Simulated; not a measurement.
(Hf,Sn)O2: orderings on the monoclinic HfO2 lattice

Small ordered supercells, each relaxed with r2SCAN in a PAW code; x is the share of Sn. They stand for particular orderings, not for the random alloy. The cells were built from prototypes, so some may not be known phases; spin polarisation is off.

- HfSnO₄ (P2_12_12, 12 atoms): space group P2_12_12 (No. 18), orthorhombic; conventional cell a = 4.857 Å, b = 5.201 Å, c = 5.725 Å, 12.05 Å³ an atom. Around Hf lie 6 O at 2.04–2.18 Å; around Sn lie 6 O at 2.03–2.12 Å; around O lie 2 Hf at 2.04–2.07 Å and 1 Sn at 2.12 Å; around O lie 2 Sn at 2.03–2.08 Å and 1 Hf at 2.18 Å.
- HfSnO₄ (Pnc2, 12 atoms): the symmetry is Pnc2 (No. 30, orthorhombic); conventional cell a = 5.220 Å, b = 4.858 Å, c = 5.709 Å, 12.06 Å³ an atom. Around Hf lie 6 O at 2.02–2.18 Å; around Sn lie 6 O at 2.04–2.13 Å; around O lie 2 Hf at 2.02–2.18 Å and 1 Sn at 2.04 Å; around O lie 2 Sn at 2.05–2.13 Å and 1 Hf at 2.09 Å.
- HfSn₃O₈ (P2, 12 atoms): space group P2 (No. 3), monoclinic; a = 4.799 Å, b = 5.730 Å, c = 5.227 Å, β = 90.8° in the conventional setting, 11.98 Å³ an atom. Around Hf lie 6 O at 2.03–2.17 Å; around Sn lie 6 O at 2.04–2.12 Å; around Sn lie 6 O at 2.02–2.11 Å; around O lie 1 Hf at 2.03 Å and 2 Sn at 2.05–2.11 Å; around O lie 2 Sn at 2.04–2.12 Å and 1 Hf at 2.08 Å; around O lie 3 Sn at 2.04–2.12 Å; around O lie 2 Sn at 2.02–2.06 Å and 1 Hf at 2.17 Å.

d is direct, i indirect.
```json
{"cell": "HfSnO4 (P2_12_12, 12 atoms)", "x": "0.500", "volume (Å³/atom)": "12.05", "gap, r2SCAN (eV)": "3.79 i (Γ–X (0.71) → Γ)", "gap, HSE06 (eV)": "4.86 i (Γ–X (0.71) → Γ)", "gap, PBE0 (eV)": "5.60 i (Γ–X (0.71) → Γ)"}
{"cell": "HfSnO4 (Pnc2, 12 atoms)", "x": "0.500", "volume (Å³/atom)": "12.06", "gap, r2SCAN (eV)": "3.74 d (Γ)", "gap, HSE06 (eV)": "4.80 d (Γ)", "gap, PBE0 (eV)": "5.53 d (Γ)"}
{"cell": "HfSn3O8 (P2, 12 atoms)", "x": "0.750", "volume (Å³/atom)": "11.98", "gap, r2SCAN (eV)": "3.03 i ((0.099, 0.365, 0) → Γ)", "gap, HSE06 (eV)": "4.10 i ((0.099, 0.365, 0) → Γ)", "gap, PBE0 (eV)": "4.83 i ((0.099, 0.365, 0) → Γ)"}
```

No spin-orbit coupling is included; it can move band edges with weight on the heavy atoms by tenths of an eV.

Where an edge lies off the special points, it is a point of the mesh or the k point where a search put PBE's edge or least direct gap, reused for the other functionals, whose own edges may lie a little apart.

Coordinates of k points refer to the reciprocal vectors of the primitive cell of the runs.

The meshes of the hybrids are coarse, so their gaps aren't converged to the digits shown.

Wall-clock times with 12 atoms in the input: r2SCAN single point (3 runs), 7.4 to 34 s each; PBE band structure (3 runs), 8.6 to 26 s each; r2SCAN relaxation (3 runs), 23 to 59 s each; PBE0 single point (3 runs), 1.7 to 2 min each; HSE06 single point (3 runs), 1.9 to 2.1 min each; PBE relaxation (3 runs), 2.5 to 4.7 min each. They ran on one NVIDIA H100 GPU, with 2 threads of AMD EPYC 7R13 (Zen 3). This isn't a like-for-like benchmark. The hosts were shared, and the program was a development build.
